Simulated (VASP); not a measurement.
Wanted: the native input for a VASP 6.6.1 run.

* Task: relaxation of cell and atoms
* Functional: PBE
* Potentials or basis: VASP PAW PBE potentials, release 64 (Zr_sv, H)
* Cutoff: 600 eV
* k mesh: 12 × 12 × 12
* Occupations: gaussian, width 0.1 eV
* Spin: no spin polarisation
* Dipole correction: no
* Further INCAR settings: ALGO = Fast; EDIFF = 1e-07; IBRION = 2; EDIFFG = -0.01; NSW = 100; ISIF = 3

The structure of ZrH6 lies in POSCAR:

```
ZrH6
1.0
    3.3608854754      0.0000000000      0.0000000000
    0.0000000000      3.3608854754      0.0000000000
    0.0000000000      0.0000000000      3.3608854754
Zr H
1 6
Direct
    0.5000000000      0.5000000000      0.5000000000
    0.0000000000      0.0000000000      0.3460938038
    0.0000000000      0.0000000000      0.6539061962
    0.3460938038      0.0000000000      0.0000000000
    0.6539061962      0.0000000000      0.0000000000
    0.0000000000      0.3460938038      0.0000000000
    0.0000000000      0.6539061962      0.0000000000
```

The cell was built by a generator and needn't be a form met in nature.

The cell isn't the ideal one: species swapped into the SmB6 type (Pm-3m, No. 221).

The input as run:

INCAR

```
PREC = Accurate
ENCUT = 600
EDIFF = 1E-7
ISMEAR = 0
SIGMA = 0.1
LREAL = F
LASPH = T
NELM = 80
ALGO = Fast
ISIF = 3
LWAVE = F
LCHARG = F
GGA = PE
IBRION = 2
NSW = 100
EDIFFG = -0.01
```

KPOINTS

```
regular mesh
0
Gamma
  12 12 12
```

Potentials or basis: VASP PAW PBE potentials, release 64 (Zr_sv, H).

Launch:

```console
$ cat potpaw_PBE.64/Zr_sv/POTCAR potpaw_PBE.64/H/POTCAR > POTCAR
$ mpirun -np 1 vasp_std > vasp.out
```

Results of the run:

```yaml
Relaxed_volume: 5.45 Å³/atom
Relaxed_cell: a = 3.367 Å, b = 3.367 Å, c = 3.367 Å, α = 90.00°, β = 90.00°, γ = 90.00°
Space_group_after_relaxing_to_0.05_Å: Pm-3m (No. 221)
Energy_gained_by_relaxing: 0.2 meV/atom
Ionic_steps: 5
Pressure_after_relaxing: 0.1 GPa
Band_gap_on_the_k_mesh: none (metal or under the smearing width)
```

Wall time 2.6 min on 1 thread of Intel(R) Xeon(R) Platinum 8559C (Emerald Rapids) (shared host), peak memory 0.19 GiB.
